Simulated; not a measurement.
Theory: DFT PBE, scalar-relativistic, plane waves, PAW. All cells share a 420 eV cutoff and Γ-centred k meshes spaced at most about 0.3 Å⁻¹ (about 0.25 or finer for metals, 2π included). No spin polarisation.

Temperature and zero-point effects are left out.

Two relaxed structures of Hf₂Si₃N:

A.

```xyz
6
Lattice="2.6439 1.5264 3.6927 -2.6439 1.5264 3.6927 0.0000 -3.0529 3.6927" Properties=species:S:1:pos:R:3 pbc="T T T"
Hf    0.0000    0.0000    6.9838
Hf    0.0000    0.0000    4.0943
Si   -1.3219    0.7632    1.8464
Si    1.3219    0.7632    1.8464
Si    0.0000   -1.5264    1.8464
N     0.0000    0.0000    0.0000
```

B.

```xyz
6
Lattice="3.8541 0.0000 0.0000 -1.9271 3.3378 0.0000 0.0000 0.0000 7.5043" Properties=species:S:1:pos:R:3 pbc="T T T"
Hf    0.0000    2.2252    1.4951
Hf    1.9271    1.1126    6.0092
Si    0.0000    2.2252    4.2377
Si    1.9271    1.1126    3.2666
Si    0.0000    0.0000    0.0000
N     0.0000    0.0000    3.7522
```

Task: Which would you expect to be lower, and how large is the difference?

Result: B is lower, by 80 meV/atom. A has space group R-3m (No. 166), 14.9 Å³/atom and no gap on its mesh; B has space group P-3m1 (No. 164), 16.1 Å³/atom and no gap. The shortest distance is 2.40 Å (Si–N) in A and 2.28 Å (Si–N) in B. B holds Si–Si nets (shortest 2.43 Å); in A the shortest Si–Si distance is 2.64 Å, near bonding range too. The lower one is the more open, so pressure narrows the difference. Even the lower one lies +0.21 eV/atom against the reference forms of the elements (uncorrected), so neither is stable at this level. In A, Hf has 3 Si at 2.72 Å, 1 Hf at 2.89 Å, 6 Si at 3.01 Å, 3 N at 3.08 Å and 3 Hf at 3.16 Å; Si has 2 N at 2.40 Å, 4 Si at 2.64 Å, 2 Hf at 2.72 Å and 4 Hf at 3.01 Å; N is surrounded by 6 Si at 2.40 Å and 6 Hf at 3.08 Å. In B, around Hf lie 7 Si at 2.68–2.84 Å and 3 N at 3.17 Å; around Si on a site of symmetry 3m lie 3 N at 2.28 Å, 3 Si at 2.43 Å and 4 Hf at 2.74–2.84 Å; N has 6 Si at 2.28 Å and 6 Hf at 3.17 Å; 1 more site not described. Both come from invented guesses. The lowest form computed isn't among them: it has space group P-3m1 (No. 164), 14.6 Å³/atom and lies 222 meV/atom below the best shown.

Spin–orbit coupling, which can matter for Hf, is left out. A magnetic state wasn't ruled out in cells without spin, among them R-3m, P-3m1. Cells relaxed within their symmetry can be saddle points. Some candidate types were left out of the draw beforehand, so a known form may be missing.
